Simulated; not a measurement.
Calculated with an electronic-structure code (gas phase, PBE0-D4/def2-TZVP geometries, no zero-point term in ΔE). CBS: MP2 limit from def2 TZ/QZ plus the TZ coupled-cluster correction, frozen cores. This one scheme is used for every species. DFT in def2-TZVPP. HSE06 is defined as in plane-wave codes. For Se outer-core shells are correlated without core-valence functions, which leaves a few kJ/mol of doubt a bond. Scalar relativity is left out up to krypton. Each species was taken in one conformer, which may not be the lowest.

Consider the formal exchange of groups at the Se–C bond: `[CH3][Zn][Se]C` + trifluoromethane → `[CH3][Zn][Se]C(F)(F)F` + CH₄.

`[CH3][Zn][Se]C`:

```xyz
10

C    -0.928   -2.220   -0.715
Zn    0.258   -0.925    0.110
Se    1.670    0.597    1.094
C     0.736    2.255    0.595
H    -1.817   -1.725   -1.110
H    -0.426   -2.733   -1.538
H    -1.247   -2.967    0.015
H    -0.266    2.279    1.016
H     0.698    2.370   -0.486
H     1.322    3.068    1.020
```

`FC(F)F`:

Z-matrix (Å, degrees):
```
C
F 1 1.331
F 1 1.331 2 108.5
F 1 1.331 2 108.5 3 -117.7
H 1 1.093 2 110.4 3 121.1
```

`[CH3][Zn][Se]C(F)(F)F`:

Cartesian coordinates in Å:
```
C 0.988 -1.522 -1.636
Zn 0.845 -0.002 -0.449
Se 0.741 1.842 0.958
C -1.062 1.380 1.566
F -1.990 2.177 1.039
F -1.163 1.474 2.889
F -1.402 0.115 1.231
H 0.619 -1.266 -2.630
H 2.027 -1.845 -1.721
H 0.396 -2.354 -1.247
```

CH₄:

```xyz
5

C     0.000    0.000    0.000
H     0.152    0.283   -1.041
H     0.563   -0.908    0.215
H    -1.060   -0.180    0.176
H     0.345    0.804    0.649
```

| level | ΔE (kJ/mol) |
| --- | --- |
| HSE06-D4 | -7.4 |
| LC-ωPBE | -8.0 |
| HF/def2-SVP | 5.4 |
| MP2/CBS(def2) | -3.7 |

What does CCSD(T)/CBS give? (Estimate.)

The calculation gave: -6.0 kJ/mol. The listed levels differ from it by -1.4, -2.0, 11.4, 2.3 kJ/mol.

Largest T1 diagnostic among the species: 0.013.

The D4 term adds −4.4 kJ/mol with B3LYP and −2.4 kJ/mol with PBE0; it sums over pairs of atoms, weighted by their polarisabilities, and B3LYP, whose exchange is more repulsive, gets the larger term. From PBE to PBE0 (25 % exact exchange), in def2-TZVPP and without D4, ΔE moves by +5.2 kJ/mol. In def2-TZVPP, CCSD(T) changes the Hartree–Fock value by −12.0 kJ/mol (the triples alone add −2.8 kJ/mol) and MP2 by −9.7 kJ/mol.

B3LYP here is the variant with VWN-RPA as its local correlation; programs differ in this.

CCSD(T)/CBS has its own doubt, a few kJ/mol and more with outer-core shells, so smaller differences from it don't rank the levels.

Wall times of runs on species here (5 to 10 atoms): CCSD(T)/def2-SVP single point (2 runs), 0.2 to 0.5 s each on 2 to 4 threads; PBE0-D4/def2-TZVPP single point (4 runs), 0.25 to 14 s each on 2 to 4 threads; LC-wPBE/def2-TZVPP single point (3 runs), 0.7 to 11 s each on 2 to 4 threads; CCSD(T)/def2-TZVPP single point (2 runs), 0.55 to 4.3 s each on 2 to 4 threads; PBE0-D4/def2-TZVP relaxation (4 runs), 0.85 s to 3.2 min each on 2 to 4 threads, plus one NVIDIA H100 GPU for one of the runs; PBE0-D4/def2-TZVP vibrational analysis (4 runs), 1.7 s to 3.2 min each on 2 to 4 threads, plus one NVIDIA H100 GPU for one of the runs. They ran on Arm Neoverse V2 or Intel Xeon Platinum 8581C (where recorded). Some hosts and some GPUs were shared, so the times are rough. The program was a development build.
